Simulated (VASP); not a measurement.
# NaCl: MP2 energy

NaCl, Fm-3m (no. 225), 2 atoms in the cell. HF, MP2; PAW potentials Cl_GW, Na_sv_GW (PBE set).

## Input

INCAR.step1:
```
ALGO = Normal
EDIFF = 1E-6
ENCUT = 350
GGA = PE
ISMEAR = 0
LASPH = T
LCHARG = F
LREAL = F
LWAVE = T
PREC = Accurate
SIGMA = 0.01
```

INCAR.step2:
```
AEXX = 1.0
AGGAC = 0.0
ALDAC = 0.0
ALGO = All
EDIFF = 1E-7
ENCUT = 350
GGA = PE
HFRCUT = -1
ISMEAR = 0
LASPH = T
LCHARG = F
LHFCALC = T
LORBITALREAL = T
LREAL = F
LWAVE = T
PREC = Accurate
PRECFOCK = Fast
SIGMA = 0.01
```

INCAR.step3, as INCAR.step2 but for:
```
- ALGO = All
- EDIFF = 1E-7
+ ALGO = Exact
+ EDIFF = 1E-8
+ NBANDS = 645
+ NELM = 1
```

INCAR.step4, as INCAR.step3 but for:
```
- ALGO = Exact
- HFRCUT = -1
- LWAVE = T
- NBANDS = 645
- NELM = 1
+ ALGO = ACFDTRK
+ KPAR = 4
+ LMP2LT = T
+ LWAVE = F
+ NBANDS = 648
+ NOMEGA = 6
```

KPOINTS:
```
k-points
0
Gamma
  2 2 2
```

POSCAR:
```
NaCl
1.0
    0.0000000000      2.7940632177      2.7940632177
    2.7940632177      0.0000000000      2.7940632177
    2.7940632177      2.7940632177      0.0000000000
Cl Na
1 1
Direct
    0.5000000000      0.5000000000      0.5000000000
    0.0000000000      0.0000000000      0.0000000000
```

Commands (each step's output is kept before the next begins):
```
cat potpaw_PBE.64/Cl_GW/POTCAR potpaw_PBE.64/Na_sv_GW/POTCAR > POTCAR
cp INCAR.step1 INCAR
mpirun -np 8 vasp_std > vasp.out
cp INCAR.step2 INCAR
mpirun -np 8 vasp_std > vasp.out
cp INCAR.step3 INCAR
mpirun -np 8 vasp_std > vasp.out
cp INCAR.step4 INCAR
mpirun -np 8 vasp_std > vasp.out
```

## Result

- MP2 correlation energy (eV): -12.441
- Exchange part of the second-order energy (eV): 5.126
- Correlation energy at the largest cutoff (eV): -10.696
- Total energy in Hartree-Fock (eV): -14.185
- Total energy in MP2 (eV): -26.626

Correlation energy against the response cutoff (eV per cell); the program extrapolates from these:

| ENCUTGW (eV) | Correlation energy |
|---|---|
| 233.3 | -10.7 |
| 222.2 | -10.55 |
| 211.6 | -10.4 |
| 201.6 | -10.25 |
| 192 | -10.08 |
| 182.8 | -9.89 |
| 174.1 | -9.703 |
| 165.8 | -9.524 |

The starting orbitals have a gap of 14.25 eV on the mesh.

Limits: the cutoff lies under the usual one of these potentials, so the numbers hold a basis-set error; the plane-wave cutoff lies under the usual one for these potentials, so absolute numbers hold a basis-set error; the cell's absolute correlation energy isn't converged; only differences at like settings carry meaning.

VASP 6.6.1 took 274 s on 8 cores (Intel Xeon 6975P-C (Granite Rapids)), a shared host.
